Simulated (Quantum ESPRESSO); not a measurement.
# MgO (Periclase): modes at Γ and the response to a field, part 3 of 5

Which modes does MgO (Periclase) have at the zone centre?

Quantum ESPRESSO 7.5; DFT PBEsol, scalar-relativistic, plane waves, PseudoDojo norm-conserving pseudopotentials.

So far. Step 5 (Zone-centre response): The acoustic modes at Γ come out as far as 24.4 cm⁻¹ from zero, where they should vanish, a sizeable error of basis and grid or of the response kernel of this functional; the Born charges miss their sum rule by 3.5e-4 e, which is good. Step 6 (Zone-centre analysis): The rule also moves an optical mode by 1.5 cm⁻¹.

The database entry behind the starting cell differs from later determinations by our own check (about 0.1 % long), so it need not match the best structure at ambient conditions.

## 7. Check by a frozen phonon

The atoms are moved along one mode, by 0.015 Å at most in any Cartesian component, and the restoring forces give its frequency without the response code: a check of the response kernel of this functional.

frozen.in

```
&control
   calculation = 'scf'
   prefix = 'x'
   outdir = './tmp'
   pseudo_dir = './pseudo'
   tprnfor = .true.
/
&system
   ibrav = 0
   nat = 2
   ntyp = 2
   ecutwfc = 92.0
   occupations = 'fixed'
   nbnd = 10
/
&electrons
   conv_thr = 1.0d-11
   mixing_beta = 0.7
   electron_maxstep = 100
/
ATOMIC_SPECIES
 Mg     24.3050  Mg.upf
 O      15.9990  O.upf
CELL_PARAMETERS angstrom
    -2.107035473    0.000000000    2.107035473
     0.000000000    2.107035473    2.107035473
    -2.107035473    2.107035473    0.000000000
ATOMIC_POSITIONS crystal
 Mg     0.002342778  -0.002342778   0.002342778
 O      0.496440497   0.503559503   0.496440497
K_POINTS automatic
 12 12 12 0 0 0
```

On the command line:

```
OMP_NUM_THREADS=1 mpirun -n 4 pw.x -nk 4 -in frozen.in > frozen.out
```

The program printed:

```text
[banner, memory and clock lines left out]
Program PWSCF v.7.5

     Message from routine setup:
     using ibrav=0 with symmetry is DISCOURAGED, use correct ibrav instead

     G-vector sticks info

     bravais-lattice index     =            0
     lattice parameter (alat)  =       5.6310  a.u.
     unit-cell volume          =     126.2531 (a.u.)^3
     number of atoms/cell      =            2
     number of atomic types    =            2
     number of electrons       =        16.00
     number of Kohn-Sham states=           10
     kinetic-energy cutoff     =      92.0000  Ry
     charge density cutoff     =     368.0000  Ry
     scf convergence threshold =      1.0E-11
     mixing beta               =       0.7000
     number of iterations used =            8  plain     mixing
     Exchange-correlation= PBESOL
                           (   1   4  10   8   0   0   0)

     celldm(1)=   5.631002  celldm(2)=   0.000000  celldm(3)=   0.000000
     celldm(4)=   0.000000  celldm(5)=   0.000000  celldm(6)=   0.000000

     crystal axes: (cart. coord. in units of alat)
               a(1) = (  -0.707107   0.000000   0.707107 )
               a(2) = (   0.000000   0.707107   0.707107 )
               a(3) = (  -0.707107   0.707107   0.000000 )

     reciprocal axes: (cart. coord. in units 2 pi/alat)
               b(1) = ( -0.707107 -0.707107  0.707107 )
               b(2) = (  0.707107  0.707107  0.707107 )
               b(3) = ( -0.707107  0.707107 -0.707107 )

     PseudoPot. # 1 for Mg read from file:
     ./pseudo/Mg.upf
     Pseudo is Norm-conserving, Zval = 10.0
     Using radial grid of 1510 points,  4 beta functions with:
                l(1) =   0
                l(2) =   0
                l(3) =   1
                l(4) =   1

     PseudoPot. # 2 for O  read from file:
     ./pseudo/O.upf
     Pseudo is Norm-conserving + core correction, Zval =  6.0
     Using radial grid of  936 points,  5 beta functions with:
                l(1) =   0
                l(2) =   0
                l(3) =   1
                l(4) =   1
                l(5) =   2

     atomic species   valence    mass     pseudopotential
     Mg               10.00    24.30500     Mg( 1.00)
     O                 6.00    15.99900     O ( 1.00)

      8 Sym. Ops. (no inversion) found

   Cartesian axes

     site n.     atom                  positions (alat units)
         1        Mg     tau(   1) = (  -0.0033132  -0.0000000  -0.0000000  )
         2        O      tau(   2) = (  -0.7020729   0.7071068   0.7071068  )

     number of k points=   163

     Number of k-points >= 100: set verbosity='high' to print them.

     Dense  grid:    15065 G-vectors     FFT dimensions: (  36,  36,  36)

     Initial potential from superposition of free atoms

     starting charge      15.9992, renormalised to      16.0000
     Starting wfcs are    9 randomized atomic wfcs +    1 random wfcs

     per-process dynamical memory:    25.9 Mb

     Self-consistent Calculation

     iteration #  1     ecut=    92.00 Ry     beta= 0.70
     Davidson diagonalization with overlap
     ethr =  1.00E-02,  avg # of iterations =  4.0

     total energy              =    -151.66873177 Ry
     estimated scf accuracy    <       0.35818729 Ry

     iteration #  2     ecut=    92.00 Ry     beta= 0.70
     Davidson diagonalization with overlap
     ethr =  2.24E-03,  avg # of iterations =  2.2

     total energy              =    -151.76602132 Ry
     estimated scf accuracy    <       0.31135849 Ry

     iteration #  3     ecut=    92.00 Ry     beta= 0.70
     Davidson diagonalization with overlap
     ethr =  1.95E-03,  avg # of iterations =  2.2

     total energy              =    -151.82385353 Ry
     estimated scf accuracy    <       0.00130957 Ry

     iteration #  4     ecut=    92.00 Ry     beta= 0.70
     Davidson diagonalization with overlap
     ethr =  8.18E-06,  avg # of iterations =  3.4

     total energy              =    -151.82405027 Ry
     estimated scf accuracy    <       0.00039264 Ry

     iteration #  5     ecut=    92.00 Ry     beta= 0.70
     Davidson diagonalization with overlap
     ethr =  2.45E-06,  avg # of iterations =  2.1

     total energy              =    -151.82409595 Ry
     estimated scf accuracy    <       0.00000844 Ry

     iteration #  6     ecut=    92.00 Ry     beta= 0.70
     Davidson diagonalization with overlap
     ethr =  5.27E-08,  avg # of iterations =  2.1

     total energy              =    -151.82409922 Ry
     estimated scf accuracy    <       0.00000148 Ry

     iteration #  7     ecut=    92.00 Ry     beta= 0.70
     Davidson diagonalization with overlap
     ethr =  9.27E-09,  avg # of iterations =  1.1

     total energy              =    -151.82409910 Ry
     estimated scf accuracy    <       0.00000040 Ry

     iteration #  8     ecut=    92.00 Ry     beta= 0.70
     Davidson diagonalization with overlap
     ethr =  2.52E-09,  avg # of iterations =  2.0

     total energy              =    -151.82409917 Ry
     estimated scf accuracy    <          4.0E-10 Ry

     iteration #  9     ecut=    92.00 Ry     beta= 0.70
     Davidson diagonalization with overlap
     ethr =  2.51E-12,  avg # of iterations =  2.9

     total energy              =    -151.82409918 Ry
     estimated scf accuracy    <          2.0E-11 Ry

     iteration # 10     ecut=    92.00 Ry     beta= 0.70
     Davidson diagonalization with overlap
     ethr =  1.26E-13,  avg # of iterations =  2.0

     End of self-consistent calculation

     Number of k-points >= 100: set verbosity='high' to print the bands.

     highest occupied, lowest unoccupied level (ev):     7.9179   12.5685

!    total energy              =    -151.82409918 Ry
     estimated scf accuracy    <          1.0E-12 Ry

     The total energy is the sum of the following terms:
     one-electron contribution =     -74.40178935 Ry
     hartree contribution      =      41.38130204 Ry
     xc contribution           =     -24.08648525 Ry
     ewald contribution        =     -94.71712662 Ry

     convergence has been achieved in  10 iterations

     Forces acting on atoms (cartesian axes, Ry/au):

     atom    1 type  1   force =     0.00520407    0.00000000   -0.00000000
     atom    2 type  2   force =    -0.00520407   -0.00000000    0.00000000

     Total force =     0.007360     Total SCF correction =     0.000000

     XML data file, charge density, pseudopotentials, collected wavefunctions
```

It took 14 s on 4 MPI ranks of Intel Xeon Platinum 8259CL at 2.50GHz (Skylake/Cascade Lake), shared host.

This step gave:

* frequency from the forces: 389.4 cm⁻¹
* frequency from linear response: 386.7 cm⁻¹

The forces give 389.4 cm⁻¹ against 386.7 cm⁻¹ from linear response after the sum rule and 385.2 cm⁻¹ before it.

## 8. The LO-TO splitting (1 0 0)

A longitudinal polar mode sets up a macroscopic field that stiffens it; the term hangs on the direction from which q goes to zero.

dynmat.in

```
&input
   fildyn = 'g.dyn'
   asr = 'simple'
   fileig = 'dynmat.eig'
   q(1) = 1.0
   q(2) = 0.0
   q(3) = 0.0
/
```

On the command line:

```
dynmat.x -in dynmat.in > dynmat.out
```

The program printed:

```text
[banner, memory and clock lines left out]
Program DYNMAT v.7.5

     Reading Dynamical Matrix from file g.dyn
     ...Force constants read
     ...epsilon and Z* read

     Polarizability (A^3 units)
     multiply by 0.573211 for Clausius-Mossotti correction
         3.325497   -0.000000    0.000000
        -0.000000    3.325497   -0.000000
         0.000000   -0.000000    3.325497

     IR activities are in (D/A)^2/amu units

# mode   [cm-1]    [THz]      IR
    1     -0.00   -0.0000    0.0000
    2      0.00    0.0000    0.0000
    3      0.00    0.0000    0.0000
    4    386.66   11.5918    9.4291
    5    386.66   11.5918    9.4291
    6    694.21   20.8118    9.4291
```

Wall time 0.62 s (1 thread).

Read from the output:

```yaml
highest_mode_moved_by_the_lo_to_term: 694.2 cm⁻¹
```

Zone-centre frequencies as printed; negative means imaginary. Modes:

```
mode  frequency (cm⁻¹)
   1                 0
   2                 0
   3                 0
   4             386.7
   5             386.7
   6             694.2
```

The field moves one mode, from 387 to 694 cm⁻¹; the others stay.

## 9. Self-consistent run for the response, volume × 0.94

Bonds stiffen under compression, so frequencies follow the volume; the atoms are not relaxed anew.

scf.in

```
&control
   calculation = 'scf'
   prefix = 'x'
   outdir = './tmp'
   pseudo_dir = './pseudo'
   tprnfor = .true.
   tstress = .true.
/
&system
   ibrav = 0
   nat = 2
   ntyp = 2
   ecutwfc = 92.0
   occupations = 'fixed'
   nbnd = 10
/
&electrons
   conv_thr = 1.0d-12
   mixing_beta = 0.7
   electron_maxstep = 100
/
ATOMIC_SPECIES
 Mg     24.3050  Mg.upf
 O      15.9990  O.upf
CELL_PARAMETERS angstrom
    -2.064022680    0.000000000    2.064022680
     0.000000000    2.064022680    2.064022680
    -2.064022680    2.064022680    0.000000000
ATOMIC_POSITIONS crystal
 Mg     0.000000000   0.000000000   0.000000000
 O      0.500000000   0.500000000   0.500000000
K_POINTS automatic
 12 12 12 0 0 0
```

On the command line:

```
OMP_NUM_THREADS=1 mpirun -n 4 pw.x -nk 4 -in scf.in > scf.out
```

The program printed:

```text
[banners, grids, parts of the stress and lines that vanish by symmetry left out]
[banner, memory and clock lines left out]
Program PWSCF v.7.5

[...]
kinetic-energy cutoff     =      92.0000  Ry
     charge density cutoff     =     368.0000  Ry
     scf convergence threshold =      1.0E-12
[...]
Exchange-correlation= PBESOL
                           (   1   4  10   8   0   0   0)
[...]
48 Sym. Ops., with inversion, found
[...]
number of k points=    72
[...]
End of self-consistent calculation
[...]
highest occupied, lowest unoccupied level (ev):     8.7032   13.9776
!    total energy              =    -151.82151803 Ry
[...]
convergence has been achieved in  12 iterations
[...]
atom    1 type  1   force =     0.00000000    0.00000000    0.00000000
     atom    2 type  2   force =     0.00000000    0.00000000    0.00000000
     Total force =     0.000000     Total SCF correction =     0.000000
[...]
total   stress  (Ry/bohr**3)                   (kbar)     P=      110.39
[...]
XML data file, charge density, pseudopotentials, collected wavefunctions
```

It took 8.2 s on 4 MPI ranks; 32 s of CPU time.

This step gave:

```yaml
volume_per_atom: 8.793 Å³
pressure: 11.04 GPa
gap_on_the_k_mesh: 5.274 eV
```

[end of part 3 of 5]

[Host names and launcher messages were left out of these logs when they were recorded.]

[Logs are printed without paths, hosts, clocks, repeated set-up lines and the standing remarks that a program may print on its own settings, such as how far it seeks lower states.]

[Hosts, paths, dates, database ids (printed as entryN), source tags and the programs' standing remarks are cut or masked in the printed files.]
